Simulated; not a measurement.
Computed with an electronic-structure code, DFT PBE, scalar-relativistic, plane waves, PAW. Cutoff 420 eV, Γ-centred meshes of about 0.25 Å⁻¹ or finer for metals and 0.3 Å⁻¹ for insulators (2π included), Gaussian smearing. No spin polarisation.

All energies are static (0 K, no zero-point motion).

Two forms of B3As4 were relaxed alike.

1.

```
CELL_PARAMETERS angstrom
5.22724 0.00000 0.00000
-2.61362 4.52692 0.00000
0.00000 0.00000 5.55110
ATOMIC_POSITIONS crystal
B 0.21659 0.78341 0.74511
B 0.21659 0.43317 0.74511
B 0.56683 0.78341 0.74511
As 0.49987 0.50013 0.43615
As 0.49987 0.99973 0.43615
As 0.00027 0.50013 0.43615
As 0.00000 0.00000 0.91778
```

2.

```
CELL_PARAMETERS angstrom
3.40744 0.00000 0.00000
-1.70372 2.95093 0.00000
0.00000 0.00000 10.54908
ATOMIC_POSITIONS crystal
B 0.00000 0.00000 0.08274
B 0.00000 0.00000 0.91726
B 0.00000 0.00000 0.50000
As 0.33333 0.66667 0.38978
As 0.66667 0.33333 0.61022
As 0.66667 0.33333 0.85141
As 0.33333 0.66667 0.14859
```

Question: Which would you expect to be lower, and how large is the difference?

Answer: Cell 2 is lower, by 182 meV/atom. Cell 1 has space group P3m1 (No. 156), 18.8 Å³/atom and no gap on its mesh; cell 2 has space group P-3m1 (No. 164), 15.2 Å³/atom and no gap. Counting As atoms around B (those within 1.25 times the shortest such distance or 1.15 times the sum of covalent radii, 1.27 where that leaves under three; a slash parts the counts of unlike sites), cell 1 has B 3 and cell 2 has B 3/6. Cell 1 holds B–B units of three or more atoms (shortest 1.83 Å) and As–As nets (shortest 2.61 Å); cell 2 holds B–B pairs (shortest 1.75 Å) and As–As pairs (shortest 2.54 Å). Even the lower one lies +0.30 eV/atom against the reference forms of the elements (uncorrected), so neither is stable at this level. Both come from trial cells of a structure search, whose lowest cell (Cm, 15.3 Å³/atom) lies 119 meV/atom below the lower of the two.

No dispersion correction is applied, so the spacing and binding between layers, chains or molecules are poorly described (P3m1), and this can change margins and order among such cells. In P3m1, P-3m1 an odd number of electrons in the primitive cell allows no gap without spin; a larger cell or a magnetic state could open one. With atoms moved at random, cell 2 (by 119 meV/atom) fell into a lower structure. Cell 1 had no clear such test and can be a saddle point. Some types were kept out of the candidates beforehand, so the set may lack a known form.

Wall times, where recorded: PBE cell relaxation (3 runs, 7 atoms), 56 s to 4.2 min each on one thread; PBE phonon run, 15 min on 3 threads. They ran on Intel Xeon Platinum 8375C (Ice Lake). Launch command of the longest: `dft run input.yaml --threads 3 --pin off --max-ram 7680MiB --backend cpu --events-out ev --progress --plain --runs-dir out`. The times give a sense of scale, and aren't a controlled comparison. The hosts were shared with other jobs. The program was a development build.
